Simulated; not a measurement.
All numbers below come from DFT PBE, scalar-relativistic, plane waves, PAW. Settings: cutoff 420 eV, Γ-centred meshes spaced at most about 0.3 Å⁻¹, and about 0.25 Å⁻¹ or finer for metals (2π included), Gaussian smearing. No spin polarisation.

Each guess is relaxed in cell and atoms at zero pressure, on a coarse mesh first where it starts far from rest and then on a converged one. The steps can't lower the symmetry of the start, but it can rise. Energies are static (0 K, no zero-point motion).

Two unrelaxed guesses for Te5W:

A.

```cif
data_structure
_symmetry_space_group_name_H-M 'F-43m'
_symmetry_Int_Tables_number 216
_cell_length_a 9.1385
_cell_length_b 9.1385
_cell_length_c 9.1385
_cell_angle_alpha 90.000
_cell_angle_beta 90.000
_cell_angle_gamma 90.000
_cell_volume 763.18
loop_
_atom_site_label
_atom_site_type_symbol
_atom_site_symmetry_multiplicity
_atom_site_Wyckoff_symbol
_atom_site_fract_x
_atom_site_fract_y
_atom_site_fract_z
_atom_site_occupancy
Te1 Te 4 d 0.25000 0.25000 0.75000 1
Te2 Te 16 e 0.62500 0.12500 0.87500 1
W1 W 4 a 0.00000 0.00000 0.00000 1
```

B.

```cif
data_structure
_symmetry_space_group_name_H-M 'R32:H'
_symmetry_Int_Tables_number 155
_cell_length_a 6.5471
_cell_length_b 6.5471
_cell_length_c 18.4942
_cell_angle_alpha 90.000
_cell_angle_beta 90.000
_cell_angle_gamma 120.000
_cell_volume 686.53
loop_
_atom_site_label
_atom_site_type_symbol
_atom_site_symmetry_multiplicity
_atom_site_Wyckoff_symbol
_atom_site_fract_x
_atom_site_fract_y
_atom_site_fract_z
_atom_site_occupancy
Te1 Te 9 d 0.66591 0.00000 0.00000 1
Te2 Te 6 c 0.00000 0.00000 0.16713 1
W1 W 3 b 0.33333 0.66667 0.16667 1
```

Question: Where do they end, and which end is lower?

Answer: B ends lower, by 0.68 eV/atom. A: F-43m at 31.8 Å³/atom → F-43m at 27.4 Å³/atom; B: R32 at 38.1 Å³/atom → R32 at 25.5 Å³/atom. Counting Te atoms around W (those within 1.25 times the shortest such distance or 1.15 times the sum of covalent radii; the shortest distance is added where it is long for a bond), the end of A has W 16 from 3.6 Å and the end of B has W 12. The end of B holds Te–Te nets (shortest 2.98 Å); in the end of A the shortest Te–Te distance is 3.05 Å, near bonding range too. End of A. Conventional cell: a = 8.695 Å. Te on a site of symmetry 3m has 6 Te at 3.05–3.10 Å, 3 W at 3.60 Å and 3 Te at 3.61 Å; Te on a site of symmetry -43m is surrounded by 12 Te at 3.61 Å and 4 W at 3.77 Å; around W lie 16 Te at 3.60–3.77 Å. End of B. Conventional cell: a = 5.546 Å, c = 17.199 Å. Te on a site of symmetry 2 has 4 Te at 2.98 Å, 2 Te at 3.33 Å, 2 W at 3.34 Å and 4 Te at 3.62–3.71 Å; around Te on a site of symmetry 3 lie 3 W at 3.22 Å, 6 Te at 3.26–3.33 Å and 3 Te at 3.62 Å; W has 12 Te at 3.22–3.34 Å.

Ends held by symmetry can be saddle points. Neither end is the lowest form computed: that has space group P-62m (No. 189) and lies 0.44 eV/atom below the better end. Even the lowest of the cells shown lies +0.77 eV/atom against the elements. These runs have no spin–orbit coupling, which can matter for Te and W.

Some types were kept out of the candidates beforehand, so the set may lack a known form.
